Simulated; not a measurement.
# What a trial cell of NiP relaxes into

The calculation used DFT PBE, scalar-relativistic, plane waves, PAW. Cutoff 420 eV, Γ-centred k mesh, Gaussian smearing, no spin polarisation in the final step.

The start puts NiP on the CuAu (L1_0) structure type (P4/mmm, No. 123), with Ni in place of Cu, P in place of Au, at a guessed volume.

```xyz
2
Lattice="2.6737 0.0000 0.0000 0.0000 2.6737 0.0000 0.0000 0.0000 3.5044" Properties=species:S:1:pos:R:3 pbc="T T T"
Ni    1.3368    1.3368    1.7522
P     0.0000    0.0000    0.0000
```

Cell and atoms relax at zero pressure; the relaxation can't lower the symmetry of the start. After a coarse first stage the cell is made exact in the group found at 0.06 Å.

Formation energies are uncorrected and refer to the elements' standard structures at the same level.

(1) Which crystal results?

(2) What are its volume, energy, density and gap?

Answers

(1) It keeps P4/mmm (No. 123). The result has the CuAu (L1_0) structure. Conventional cell: a = 2.770 Å, c = 3.110 Å. Ni has 8 P at 2.50 Å, 4 Ni at 2.77 Å and 2 Ni at 3.11 Å; P has 8 Ni at 2.50 Å, 4 P at 2.77 Å and 2 P at 3.11 Å.

```cif
data_structure
_symmetry_space_group_name_H-M 'P4/mmm'
_symmetry_Int_Tables_number 123
_cell_length_a 2.7698
_cell_length_b 2.7698
_cell_length_c 3.1097
_cell_angle_alpha 90.000
_cell_angle_beta 90.000
_cell_angle_gamma 90.000
_cell_volume 23.86
loop_
_atom_site_label
_atom_site_type_symbol
_atom_site_symmetry_multiplicity
_atom_site_Wyckoff_symbol
_atom_site_fract_x
_atom_site_fract_y
_atom_site_fract_z
_atom_site_occupancy
Ni1 Ni 1 d 0.50000 0.50000 0.50000 1
P1 P 1 a 0.00000 0.00000 0.00000 1
```

(2) The volume per atom is 11.93 Å³, the density is 6.24 g/cm³ and the energy over the elements is -0.04 eV/atom. The gap on the 20×20×18 mesh is 0 eV (a metal).

The final run used a 20×20×18 mesh on its 2-atom cell and 0.10 eV smearing. For metals, differences of a few meV/atom aren't resolved. A structure relaxed within its symmetry needn't be a true minimum.

Cost: 3 runs of about 2.2 core-minutes in all, on Arm Neoverse V1 (shared hosts).